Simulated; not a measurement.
# HfC (Imm2): settings compared

Aim: see how the results for HfC move with the level of theory and the settings. Levels: BLYP, r2SCAN. Tasks: band structure.

Everything below comes from runs of the program. Logs are shortened: lines on timing, memory, paths and dates and some standing lists are left out, and cuts for length are marked.

## 1. The crystal as given

Symmetry: Imm2, No. 44, orthorhombic system. Conventional cell: a = 2.793 Å, b = 4.994 Å, c = 3.695 Å, α = 90.00°, β = 90.00°, γ = 90.00°. Hf (site symmetry mm2) has 2 C at 1.80 Å as nearest neighbours. C (site symmetry mm2) is surrounded by 2 Hf at 1.80 Å.

The cell was built by a generator and needn't be a form met in nature.

## 2. Band structure, BLYP

input.yaml reads:

```yaml
crystal:
  lattice:
    - [-1.39667323, 2.49718051, 1.84733673]
    - [1.39667323, -2.49718051, 1.84733673]
    - [1.39667323, 2.49718051, -1.84733673]
  atoms:
    - { symbol: Hf, position: [0.98471183, 0.98471183, 0.0] }
    - { symbol: C, position: [0.67945483, 0.17945483, 0.5] }
hamiltonian:
  xc: blyp
  pseudopotentials: { kind: paw }
kpoints:
  mp_grid: { grid: [12, 12, 12] }
  band_path:
    path:
      - [[0.0, 0.0, 0.0], [0.3282041416, -0.3282041416, -0.3282041416], [0.2150186852, -0.4413895981, -0.2150186852], [0.0, -0.5, 0.0], [-0.25, -0.25, -0.25], [0.0, 0.0, -0.5], [-0.3282041416, 0.3282041416, -0.6717958584], [-0.5, 0.5, -0.5], [0.0, 0.0, 0.0], [-0.3868145435, -0.3868145435, 0.3868145435], [-0.5, 0.0, 0.0], [-0.25, -0.25, -0.25]]
      - [[-0.2150186852, -0.5586104019, 0.2150186852], [-0.3868145435, -0.3868145435, 0.3868145435]]
      - [[-0.6131854565, 0.3868145435, -0.3868145435], [-0.5, 0.5, -0.5]]
    npoints: 14
scf:
  occupations: { method: fermi_dirac, width: 0.05 }
  n_extra_bands: 6
output:
  forces: true
  stress: true
  eigenvalues: true
  fatbands: false
```

Potentials or basis: built-in PAW.

Command:

```bash
$ dft run input.yaml --threads 2 --pin off --max-ram 5632MiB --backend cpu --events-out ev --progress --plain --runs-dir out
```

Standard output:

```text
Warning: RAYON_NUM_THREADS=2 ignored (pool sized by the plan → 2); use --threads N
scf.n_extra_bands = 6 over 15 filled bands (N_el = 30.0): the run solves 21 bands
Engine: dft, x86_64-unknown-linux-gnu
Pseudopotentials: kind: paw
Pseudopotential: Hf, paw, valence charge 26, recommended cutoff 420 eV (normal), Hf.paw
Pseudopotential: C, paw, valence charge 4, recommended cutoff 420 eV (normal), C.paw
Functional definition: BLYP
  parameter beta = 0.0042
  parameter a = 0.04918
  parameter b = 0.132
  parameter c = 0.2533
  parameter d = 0.349
  exchange = b88_x(beta = beta)
  correlation = lyp_c(a = a, b = b, c = c, d = d)
Crystal: 2 atoms, lattice volume = 25.772 Å³
Basis set: ecut = 420 eV, 515 PW (Γ), exchange–correlation on 48×48×48 points (8 copies of the dense FFT grid, shifted against one another)
Bands: 21, of which v1, the nominal top of the filled ones, is band 15 counted from 1 (14 counted from 0)
Symmetry: 4 space group operations
Space group: Imm2 (ITA 44), of the structure as read, at distance tolerance 3.0e-5 Å
k-points: 280 of 1728 (time reversal used)
Non-local potential: Hf, projectors of the file, l = 0: 3, l = 1: 2, l = 2: 2, l = 3: 3
Non-local potential: C, projectors of the file, l = 0: 2, l = 1: 2, l = 2: 1
PAW form: soft (Blöchl's): semilocal exchange-correlation on the pseudo side does not see the compensation charge
PAW frozen core: Hf, regenerated for the run's functional, and the local potential with it (the file was generated under x = pbe(κ = 0.804, μ = 0.2195149727645171), c = pbe(β = 0.06672455060314922))
PAW frozen core: C, regenerated for the run's functional, and the local potential with it (the file was generated under x = pbe(κ = 0.804, μ = 0.2195149727645171), c = pbe(β = 0.06672455060314922))
PAW one-centre angular grid: Hf, 590 points (default); XC on 64 Gauss nodes
PAW one-centre angular grid: C, 110 points (default); XC on 64 Gauss nodes
Initial density: superposition of atomic densities (neutral atoms: chi_scale 0, normalization atom), corrected by the library's trained network
Initial wavefunctions: pseudopotential atomic-orbital guess
Functional: x = b88, c = lyp
SCF iter   1: F=—  HF=-15994.397762 eV  |F-HF|=—  |Δ(HF+E_count)|=         —  Δρ=2.56e-2  dr2=1.89e-1  ethr=1.77e-3  ⟨swp⟩=5.6  Hψ=24964  notcnv=0  defer=105
preconditioner: auto → none  [insulator: Δε(μ)=0.637 eV  Ē_g=19.632 eV  σ=0.050 eV  W_gap=1.00  n_scr=10 (ndim 8)  ℏωp=38.7 eV  f_vac=0.000  D(μ)=0.00/eV (n_scr^D=0)  ε∞_Penn≈4.9]
SCF iter   2: F=—  HF=-15994.310788 eV  |F-HF|=—  |Δ(HF+E_count)|=   8.70e-2  Δρ=9.15e-3  dr2=2.41e-2  ethr=6.30e-4  ⟨swp⟩=2.0  Hψ=9613  notcnv=0  defer=313
SCF iter   3: F=—  HF=-15994.304652 eV  |F-HF|=—  |Δ(HF+E_count)|=   6.14e-3  Δρ=9.97e-4  dr2=1.53e-4  ethr=8.05e-5  ⟨swp⟩=2.0  Hψ=8019  notcnv=0  defer=313
SCF iter   4: F=—  HF=-15994.304662 eV  |F-HF|=—  |Δ(HF+E_count)|=   1.07e-5  Δρ=4.67e-4  dr2=2.48e-5  ethr=5.11e-7  ⟨swp⟩=2.0  Hψ=9767  notcnv=0  defer=313
SCF iter   5: F=—  HF=-15994.304647 eV  |F-HF|=—  |Δ(HF+E_count)|=   1.55e-5  Δρ=1.21e-4  dr2=1.26e-6  ethr=8.27e-8  ⟨swp⟩=2.0  Hψ=9771  notcnv=0  defer=313
SCF iter   6: F=—  HF=-15994.304649 eV  |F-HF|=—  |Δ(HF+E_count)|=   1.94e-6  Δρ=2.85e-5  dr2=6.90e-8  ethr=3.33e-10  ⟨swp⟩=9.1  Hψ=28757  notcnv=0
SCF iter   7: F=-15994.304649 eV  HF=-15994.304649 eV  |F-HF|=2.74e-9  |Δ(HF+E_count)|=   1.61e-7  Δρ=3.30e-6  dr2=1.21e-9  ethr=2.30e-10  ⟨swp⟩=5.1  Hψ=25104  notcnv=0
SCF 1 converged in 7 iterations: F = -15994.304649 eV  dr2 = 1.21e-9
NSCF: frozen V_eff on 185 k-points
SCF converged after 7 iterations
Free energy (F): -15994.304649 eV
Harris-Foulkes:  -15994.304649 eV  (|F-HF|=2.74e-9)
Internal energy: -15994.304552 eV  (E = F + TS)
E sigma→0 (E₀):  -15994.304601 eV
Entropy (-TS):   -0.000097 eV (-0.048 meV/atom)
Fermi energy:    20.316831 eV
--- Per-component energies (eV) ---
  E_band       = 109.555743
  E_kinetic    = 533.729305
  E_local      = -5360.256536  (includes V_loc(G=0)·N_el)
  E_nonlocal   = -1212.720147
  E_hartree    = 2534.545040
  E_xc         = -350.695559
  E_vxc        = -327.601574  (∫ρ·V_xc dr)
  E_paw        = -7061.649164  (= ΣΔE_a)
  E_vpaw       = 1407.314910  (= ΣTr[D̂ρ^β])
  E_aug_tail   = 0.000006  (compensation charges beyond the density's cutoff)
  E_ewald      = -5077.340785
  E_core_change = 0.083287  (= ΣΔE_core)
  E_smearing   = -0.000097  (= −TS)
  E_closure    = -0.000000  (closes the sum)
  Σ components = -15994.304649   (vs F -15994.304649, Δ=0.00e0)
--- Forces (eV/Å), atoms counted from 1 ---
  atom   1  Hf     0.00000000     0.00000000    11.45479930
  atom   2  C      0.00000000     0.00000000   -11.45476725
  max |Σ_I F_I| component: 3.21e-5 eV/Å
--- Stress (GPa, compression-positive) ---
      174.017212       0.000000       0.000000
        0.000000     -17.687499       0.000000
        0.000000       0.000000      64.147356
  P = ⅓ Tr σ = 73.4924 GPa (734.924 kbar)
--- Band table (eV; the first three rows and the last of 280) ---
  k-point 0: bands = ["-41.0814", "-9.9581", "-9.7688", "-9.4236", "8.0323", "9.0688", "9.1211", "9.1380", "9.1863", "9.2148", "9.2746", "9.3787", "15.9804", "16.9679", "18.7784", "22.0589", "23.8845", "25.2459", "26.5384", "27.3445", "30.0464"]
  k-point 1: bands = ["-41.0727", "-9.9578", "-9.7731", "-9.5454", "8.2019", "9.0746", "9.1199", "9.1406", "9.1858", "9.2100", "9.2600", "9.4499", "16.1312", "17.0545", "18.5797", "21.9178", "23.0966", "25.5998", "26.6977", "27.1144", "30.8679"]
  k-point 2: bands = ["-41.0488", "-10.0056", "-9.8384", "-9.7626", "8.5668", "9.0890", "9.1185", "9.1486", "9.1820", "9.2005", "9.2251", "9.7379", "16.1702", "17.3623", "18.4631", "21.6302", "21.9603", "24.9405", "27.0649", "28.2369", "32.6155"]
  k-point 279: bands = ["-41.0471", "-10.2435", "-10.1883", "-9.5170", "8.7680", "9.1204", "9.1473", "9.1504", "9.1778", "9.1816", "9.2449", "10.4108", "15.0732", "16.9364", "19.2499", "23.4704", "25.6230", "26.6851", "26.9158", "27.7598", "29.5700"]
```

Wall time 15 s (2 threads of Intel Xeon at 2.70GHz, shared host); peak memory 0.48 GiB.

What came out:

```
Free energy             : -15994.3046 eV
Pressure                : 73.5 GPa
Largest force           : 11.455 eV/Å
Band gap on the k mesh  : 0.42 eV, indirect (least direct gap 0.82 eV)
Band gap along the path : 0.59 eV, indirect (least direct gap 0.75 eV)
```

Forces in eV/Å, atoms in the order of the input:
```
Hf    0.000   0.000  11.455
C     0.000   0.000 -11.455
```

Levels at the corners of the path, in eV from the valence-band top:
```tsv
point	band 12	band 13	band 14	band 15	band 16	band 17	band 18	band 19
Γ	-10.81	-4.21	-3.22	-1.41	1.87	3.69	5.05	6.35
X	-8.46	-4.21	-4.04	-1.23	1.50	4.32	6.28	6.71
L	-8.81	-4.05	-3.44	-1.27	2.59	4.02	5.38	5.97
T	-9.56	-4.07	-1.65	-0.16	2.12	4.08	5.03	5.54
W	-9.28	-4.11	-1.42	-0.43	1.11	1.57	6.25	6.59
R	-8.27	-5.64	-2.64	-2.44	3.19	4.56	5.01	6.46
X1	-8.46	-4.21	-4.04	-1.23	1.50	4.32	6.28	6.71
Z	-9.78	-5.12	-3.26	-0.94	3.28	5.43	6.49	6.72
Γ	-10.81	-4.21	-3.22	-1.41	1.87	3.69	5.05	6.35
Y	-9.45	-5.35	-3.51	-1.36	2.52	6.08	6.11	6.30
S	-9.27	-5.75	-4.01	-2.02	2.98	4.51	5.35	6.50
W	-9.28	-4.11	-1.42	-0.43	1.11	1.57	6.25	6.59
L1	-8.81	-4.05	-3.44	-1.27	2.59	4.02	5.38	5.97
Y	-9.45	-5.35	-3.51	-1.36	2.52	6.08	6.11	6.30
Y1	-9.45	-5.35	-3.51	-1.36	2.52	6.08	6.11	6.30
Z	-9.78	-5.12	-3.26	-0.94	3.28	5.43	6.49	6.72
```

Caveat: the pressure on the cell as given is tens of GPa; the pressure holds a Pulay correction of +0.4 GPa for the finite cutoff; spin-orbit coupling is left out, which moves the levels of the heavy elements; the PAW data sets come from PBE, with cores solved anew for the run's functional, which leaves a small shift of forces and pressure; forces of over 1 eV/Å show positions far from the minimum, so gaps and moduli don't describe the material at rest.

## 3. Band structure, r2SCAN

Changes to input.yaml since step 2:

```diff
@@ -9,3 +9,3 @@
 hamiltonian:
-  xc: blyp
+  xc: r2scan
   pseudopotentials: { kind: paw }
@@ -26,2 +26,2 @@
   eigenvalues: true
-  fatbands: false
+  fatbands: true
```

Potentials or basis: built-in PAW.

Command:

```bash
$ dft run input.yaml --threads 2 --pin off --max-ram 5632MiB --backend cpu --events-out ev --progress --plain --runs-dir out
```

Run time: 20 s. Hardware: 2 threads of Intel Xeon at 2.70GHz, shared host; peak memory 0.58 GiB.

The run converged. Its results:

```yaml
Free_energy: -15982.5686 eV
Pressure: 64.4 GPa
Largest_force: 11.274 eV/Å
Band_gap_on_the_k_mesh: 0.60 eV, indirect (least direct gap 1.04 eV)
Band_gap_along_the_path: 0.71 eV, indirect (least direct gap 0.96 eV)
```

Forces on the atoms (eV/Å):
```
Hf    0.000   0.000  11.274
C     0.000   0.000 -11.274
```

Stress tensor (GPa, compression positive):
```
165.27   0.00   0.00
  0.00 -25.59   0.00
  0.00   0.00  53.45
```

Levels at the corners of the path, in eV from the valence-band top:
| point | band 11 | band 12 | band 13 | band 14 | band 15 | band 16 | band 17 | band 18 | band 19 | band 20 |
| --- | --- | --- | --- | --- | --- | --- | --- | --- | --- | --- |
| Γ | -11.02 | -11.00 | -4.39 | -3.28 | -1.48 | 2.18 | 4.07 | 5.46 | 6.72 | 7.78 |
| X | -11.08 | -9.04 | -4.40 | -4.24 | -1.24 | 1.66 | 4.74 | 6.81 | 7.38 | 9.36 |
| L | -11.08 | -9.39 | -4.23 | -3.60 | -1.33 | 2.84 | 4.37 | 5.85 | 6.55 | 7.89 |
| T | -11.06 | -10.13 | -4.17 | -1.81 | -0.16 | 2.29 | 4.45 | 5.48 | 6.11 | 6.60 |
| W | -11.06 | -9.88 | -4.27 | -1.47 | -0.46 | 1.37 | 1.79 | 6.78 | 7.05 | 9.62 |
| R | -11.05 | -8.86 | -5.84 | -2.72 | -2.54 | 3.48 | 5.04 | 5.35 | 6.99 | 7.98 |
| X1 | -11.08 | -9.04 | -4.40 | -4.24 | -1.24 | 1.66 | 4.74 | 6.81 | 7.38 | 9.36 |
| Z | -11.05 | -10.27 | -5.33 | -3.53 | -1.00 | 3.42 | 5.93 | 7.00 | 7.30 | 8.41 |
| Γ | -11.02 | -11.00 | -4.39 | -3.28 | -1.48 | 2.18 | 4.07 | 5.46 | 6.72 | 7.78 |
| Y | -11.04 | -9.97 | -5.59 | -3.76 | -1.44 | 2.77 | 6.60 | 6.61 | 6.87 | 9.91 |
| S | -11.03 | -9.76 | -6.05 | -4.14 | -2.11 | 3.29 | 4.85 | 5.80 | 7.11 | 10.61 |
| W | -11.06 | -9.88 | -4.27 | -1.47 | -0.46 | 1.37 | 1.79 | 6.78 | 7.05 | 9.62 |
| L1 | -11.08 | -9.39 | -4.23 | -3.60 | -1.33 | 2.84 | 4.37 | 5.85 | 6.55 | 7.89 |
| Y | -11.04 | -9.97 | -5.59 | -3.76 | -1.44 | 2.77 | 6.60 | 6.61 | 6.87 | 9.91 |
| Y1 | -11.04 | -9.97 | -5.59 | -3.76 | -1.44 | 2.77 | 6.60 | 6.61 | 6.87 | 9.91 |
| Z | -11.05 | -10.27 | -5.33 | -3.53 | -1.00 | 3.42 | 5.93 | 7.00 | 7.30 | 8.41 |

Caveat: the pressure on the cell as given is tens of GPa; spin-orbit coupling is left out, which moves the levels of the heavy elements; the PAW data sets come from PBE, with cores solved anew for the run's functional, which leaves a small shift of forces and pressure; forces of over 1 eV/Å show positions far from the minimum, so gaps and moduli don't describe the material at rest.
